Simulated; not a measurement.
Consider a crystal of K2ZrO3 in space group P4/mmm (No. 123), with K on 2g; Zr on 1d; O on 1c and 2h.

These are results of an electronic-structure code, DFT PBE, scalar-relativistic, plane waves, PAW, not measurements. Cutoff 420 eV, Γ-centred mesh, Gaussian smearing, collinear spin.

The zero of energy is the elements' standard structures at the same level (O₂ as a molecule); no fitted shifts are applied.

Problem. Give the relaxed lattice parameters and positions.

Solution.

Space group P4/mmm (No. 123). a = 3.479 Å, b = 3.479 Å, c = 9.883 Å, α = 90.00°, β = 90.00°, γ = 90.00°
```json
{"atom": "K", "site": "2g", "symmetry": "4mm", "x": "0.0000", "y": "0.0000", "z": "0.8319"}
{"atom": "Zr", "site": "1d", "symmetry": "4/mmm", "x": "0.5000", "y": "0.5000", "z": "0.5000"}
{"atom": "O", "site": "1c", "symmetry": "4/mmm", "x": "0.5000", "y": "0.5000", "z": "0.0000"}
{"atom": "O", "site": "2h", "symmetry": "4mm", "x": "0.5000", "y": "0.5000", "z": "0.3056"}
```

Around K lie 8 O at 2.81–2.97 Å, 5 K at 3.32–3.48 Å and 4 Zr at 4.10 Å; Zr is surrounded by 2 O at 1.92 Å, 4 Zr at 3.48 Å, 8 O at 3.97 Å and 8 K at 4.10 Å; O on a site of symmetry 4/mmm is surrounded by 8 K at 2.97 Å, 2 O at 3.02 Å and 4 O at 3.48 Å; around O on a site of symmetry 4mm lie 1 Zr at 1.92 Å, 4 K at 2.81 Å and 1 O at 3.02 Å. Another local minimum with the same sites may exist.

Problem. And its energy and gap?

Solution. The formation energy is −1.15 eV/atom, the gap on the 12×12×4 mesh of the 6-atom cell is 0 eV (a metal) and the net moment per atom is 0.22 μB. The moment by site is O 1.1 μB.

The last run used collinear spin and Gaussian smearing of 0.10 eV. Another magnetic order may lie lower. A structure relaxed within its symmetry needn't be a true minimum. Another cell of K2ZrO3 relaxed alike but without spin, in Pmm2, lies 0.57 eV/atom lower, so this cell isn't the stable form at this level. Site moments count only spheres around the atoms; the net moment includes the space between them.

Wall time of the runs with 6 atoms in the input, where recorded: PBE single point (2 runs), 5.3 to 25 s each; PBE cell relaxation (4 runs), 14 s to 6.8 min each. They ran on one thread of Arm Neoverse V2. Launch command: `dft run input.yaml --threads 1 --pin off --max-ram 2560MiB --backend cpu --events-out ev --progress --plain --runs-dir out`. Each time covers all that its run computed. The hosts were shared, so the times are rough. The program was a development build.
